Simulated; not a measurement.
Molecular dynamics on a 1×1×1 supercell (3 atoms) of SnTe₂ (3R-MoS2 type), relaxed with r2SCAN+rVV10. Forces come from r2SCAN in a plane-wave code: a Nosé-Hoover thermostat at fixed volume, 800 K, steps of 3 fs. Spin polarisation is off, nuclei are classical, and the run is far too short for thermal averages. The structure comes from a prototype and may be hypothetical.

```yaml
crystal:
  lattice:
    - [2.0775601589, 1.199479917, 6.199235473]
    - [-2.0775601589, 1.199479917, 6.199235473]
    - [0.0, -2.398959834, 6.199235473]
  atoms:
    - { symbol: Sn, position: [-0.0010738717, -0.0010738717, -0.0010738717] }
    - { symbol: Te, position: [0.4360168982, 0.4360168982, 0.4360168982] }
    - { symbol: Te, position: [0.2317236401, 0.2317236401, 0.2317236401] }
kpoints:
  mp_grid: { grid: [4, 4, 4] }
hamiltonian:
  xc: r2scan
scf:
  occupations: { method: fermi_dirac, width: 0.069 }
md:
  ensemble: nvt_nose_hoover
  temperature: 800
  timestep: 3.0
  n_steps: 40
  initial_velocities: maxwell_boltzmann
  seed: 6673
```

Command: `dft run input.yaml --threads 4 --pin off --max-ram 3686MiB --backend cpu --events-out ev --progress --plain --runs-dir out`.

Task: It ran on 4 threads of Arm Neoverse N1, with other jobs on the host. About how long did it take, and what peak of host memory did it reach?

Result: About 4.1 min, with a peak of 0.73 GiB.

```tsv
step	t (fs)	T (K)	free energy F from step 0 (meV/atom)	kinetic energy (meV/atom)	largest force (eV/Å)
0	0	800	0.0	68.9	0.05
1	3	800	0.0	68.9	0.05
2	6	798	0.2	68.8	0.07
3	9	796	0.4	68.6	0.09
4	12	793	0.6	68.3	0.12
5	15	789	1.0	68.0	0.15
6	18	784	1.4	67.5	0.18
7	21	778	1.9	67.1	0.21
8	24	771	2.5	66.5	0.25
9	27	763	3.2	65.8	0.28
10	30	754	4.1	64.9	0.32
11	33	743	5.0	64.0	0.35
12	36	730	6.1	62.9	0.39
13	39	716	7.4	61.7	0.42
14	42	701	8.8	60.4	0.45
15	45	684	10.2	59.0	0.47
16	48	667	11.8	57.5	0.50
17	51	650	13.4	56.0	0.52
18	54	633	15.0	54.5	0.54
19	57	616	16.6	53.1	0.56
20	60	599	18.2	51.7	0.57
21	63	584	19.7	50.4	0.58
22	66	571	21.0	49.2	0.58
23	69	559	22.3	48.2	0.59
24	72	549	23.4	47.3	0.59
25	75	541	24.4	46.6	0.58
26	78	535	25.2	46.1	0.58
27	81	532	25.8	45.8	0.57
28	84	530	26.3	45.7	0.56
29	87	531	26.7	45.8	0.55
30	90	534	26.9	46.0	0.54
31	93	538	27.1	46.4	0.53
32	96	544	27.1	46.9	0.52
33	99	551	27.1	47.5	0.51
34	102	560	27.0	48.3	0.50
35	105	570	26.9	49.2	0.50
36	108	582	26.7	50.1	0.50
37	111	594	26.5	51.2	0.50
38	114	608	26.3	52.4	0.50
39	117	623	26.1	53.7	0.51
40	120	639	25.9	55.1	0.52
```

The temperature starts at 800 K, is lowest at step 28 (530 K, 84 fs) and ends at 639 K. The thermostat hasn't had time to restore it. The atoms start on their lattice sites with kinetic energy alone, so much of it first passes into potential energy. By the last step the atoms have moved 0.33 Å in the root mean square, the drift of the whole cell taken out, 0.42 Å at most.

Positions (Å) and forces (eV/Å) at step 40:
```
Sn   0.002  -0.041   0.030     0.192  -0.265  -0.403
Te   0.051   0.412   8.103    -0.239  -0.041   0.067
Te  -0.053  -0.374   4.269     0.048   0.306   0.336
```

Where bands overlap the cell is a metal at that level, and these k meshes limit energies, forces and stress. Overlaps of a few tenths of an eV in semilocal functionals can be an artefact that a hybrid or GW lifts.
